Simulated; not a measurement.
The calculation used DFT PBE, scalar-relativistic, plane waves, PAW. Settings: cutoff 420 eV, Γ-centred meshes spaced at most about 0.3 Å⁻¹, and about 0.25 Å⁻¹ or finer for metals (2π included), Gaussian smearing. No spin polarisation in the final relaxations.

All energies are static (0 K, no zero-point motion). All come from trial cells, and lower structures may exist.

Question: These unrelaxed guesses for BaTl are each relaxed within their symmetry. Order them by the energy at which they end, lowest first.
A.

```
Ba Tl
1.0
     0.00000    3.29194    3.29194
     3.29194    0.00000    3.29194
     3.29194    3.29194    0.00000
Ba Tl
1 1
Direct
  0.25000 0.25000 0.25000
  0.00000 0.00000 0.00000
```

B.

```
Ba Tl
1.0
     0.00000    3.03881    3.03881
     3.03881    0.00000    3.03881
     3.03881    3.03881    0.00000
Ba Tl
1 1
Direct
  0.50000 0.50000 0.50000
  0.00000 0.00000 0.00000
```

Answer: B (ends in Fm-3m, rock salt type, 0 meV/atom), A (ends in F-43m, zinc blende type, 0.39 eV/atom).

Spin–orbit coupling, which can matter for Tl, is left out. A magnetic state wasn't ruled out in cells without spin, among them Fm-3m, F-43m. Cells relaxed within their symmetry can be saddle points. Some candidate types were left out of the draw beforehand, so a known form may be missing.

Time and hardware: of two of the runs behind this (PBE cell relaxation; inputs of 2 atoms), the shorter needed 17 s of wall time and the longer 63 s, on one thread of Arm Neoverse V1 or Arm Neoverse V2. Launch command: `dft run input.yaml --threads 1 --pin off --max-ram 2048MiB --backend cpu --events-out ev --progress --plain --runs-dir out`. The hosts were shared with other jobs. The program was a development build.
